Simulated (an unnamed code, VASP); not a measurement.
**Two plane-wave programs on Cr**

Contents of INCAR:

```
SYSTEM = Cr
  PREC = Accurate
  ENCUT = 520
  EDIFF = 1E-6
  ISMEAR = -1
  SIGMA = 0.1
  LREAL = .False.
  LASPH = .True.
  NELM = 80
  ALGO = Normal
  ISIF = 2
  LWAVE = .False.
  LCHARG = .False.
  GGA = B5
  ALDAX = 1.0
  AGGAX = 1.0
  AGGAC = 1.0
  ALDAC = 0.0
  NBANDS = 32
```

KPOINTS

```
Automatic mesh
0
Gamma
  16 16 4
  0 0 0
```

POSCAR

```
Cr
1.0
    2.4513836762      0.0000000000      0.0000000000
   -1.2256918381      2.1229605380      0.0000000000
    0.0000000000      0.0000000000      8.7067043504
Cr
4
Direct
    0.0000000000      0.0000000000      1.0000000000
    1.0000000000      1.0000000000      0.5000000000
    0.3333333333      0.6666666667      0.2500000000
    0.6666666667      0.3333333333      0.7500000000
```

Input for the unnamed code:

```yaml
crystal:
  lattice:
    - [2.4513836762, 0.0, 0.0]
    - [-1.2256918381, 2.122960538, 0.0]
    - [0.0, 0.0, 8.7067043504]
  atoms:
    - { symbol: Cr, position: [0.0, 0.0, 1.0] }
    - { symbol: Cr, position: [1.0, 1.0, 0.5] }
    - { symbol: Cr, position: [0.3333333333, 0.6666666667, 0.25] }
    - { symbol: Cr, position: [0.6666666667, 0.3333333333, 0.75] }
hamiltonian:
  xc: blyp
  pseudopotentials:
    kind: paw
    paw:
      Cr: "pseudopotentials/Cr.paw"
basis:
  ecutwfc: 420
  fft_grid_basis: typed
kpoints:
  mp_grid: { grid: [16, 16, 4], shift: [0, 0, 0] }
magnetization:
  spin_polarized: false
scf:
  occupations: { method: fermi_dirac, width: 0.1 }
  lower_state_search: "off"
output:
  stress: true
```

Alike in both runs: task single point; functional BLYP; k mesh 16 × 16 × 4; occupations fermi-dirac, width 0.1 eV; no spin polarisation.

|  | VASP | unnamed code |
| --- | --- | --- |
| version | VASP 6.6.1 | unnamed code |
| potentials or method | VASP PAW PBE potentials, release 64 (Cr_pv) | plane waves (420 eV) with PAW, scalar-relativistic |
| plane-wave cutoff (eV) | 520 | 420 |
| valence electrons in the cell | 48 | 56 |

The unnamed code gave:

```
pressure (GPa)                                  : 21.3
largest component of the traceless stress (GPa) : 1.61
```

Problem. Estimate VASP's values.

Solution. Pressure (GPa): 21.2; largest component of the traceless stress (GPa): 1.67.

The two sets of potentials don't hold the same shells in valence.

Caveats: so large a pressure means that the cell lies far from this level's equilibrium, or that cutoff or potentials fall short (VASP); the potentials were made for another functional, which shifts forces and pressure (VASP); the run has no spin polarisation. Spin polarisation is off, so any magnetic state and its effect on volume and gap are missing.

Time and hardware:

|  | unnamed code | VASP |
| --- | --- | --- |
| wall time | 4.1 s | not given |
| run on | 2 threads | 1 core |
| processor | Arm Neoverse V1 | Intel Xeon Platinum 8488C (Sapphire Rapids) |
| launch command | not recorded | `mpirun -np 1 vasp_std > vasp.out` |

Each time is that of a single run on a shared host, so it is rough. A time includes anything else that the run computed. The unnamed code was a development build. These times show the scale of the cost.
